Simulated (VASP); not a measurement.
Runs of VASP 6.6.1 on Lu2Se3. Symmetry: P-3m1, No. 164, trigonal system. The conventional cell has a = 4.051 Å, b = 4.051 Å, c = 10.605 Å, α = 90.00°, β = 90.00°, γ = 120.00°. Around Lu (site symmetry 3m) lie 6 Se at 2.71 to 2.99 Å. Se (site symmetry 3m) is surrounded by 3 Lu at 2.71 Å. Se (site symmetry -3m) has 6 Lu at 2.99 Å as nearest neighbours. The cell was built by a generator and needn't be a form met in nature.

```csv
level,gap on the mesh (eV),pressure (GPa),largest force (eV/Å)
PW91,1.92,0.2,0.02
BLYP,2.00,2.8,0.23
revPBE,1.99,(c),0.15
r2SCAN,2.36,-0.7,0.14
PBEsol,(a),(b),0.23
LDA,1.78,-3.9,0.43
SCAN,2.32,-1.6,0.26
AM05,1.88,-1.9,0.25
```

Alike in all rows: task band structure; potentials or basis VASP PAW PBE potentials, release 64 (Lu, Se); no spin polarisation; cell as given; k mesh 6 × 6 × 3; cutoff (eV) 520; smearing fermi-dirac 0.05 eV.

Question: Fill in the values left out.

Answer: (a) 1.85; (b) -2.2; (c) 1.5.

Caveats: the PAW data sets were made with another functional, which shifts forces and pressure a little; spin-orbit coupling is left out, which moves the levels of the heavy elements; this functional lacks dispersion, which binds the layers, so the pressure and a relaxed spacing across them are unreliable (some runs).

A k mesh can miss the band edges, and the runs leave out spin-orbit coupling on Lu, Se.

Runs at the PBE level aren't shown here.

Cost: 8 timed runs behind this (inputs of 5 atoms) needed 9.3 to 33 min of wall time each (median 9.6 min), on one MPI rank of Intel Xeon Platinum 8488C (Sapphire Rapids). Among them: PW91 band structure, 9.3 min; revPBE band structure, 9.5 min; PBEsol band structure, 9.7 min; SCAN band structure, 33 min. Each time covers all that its run computed. The hosts were shared with other jobs, which can slow a run.
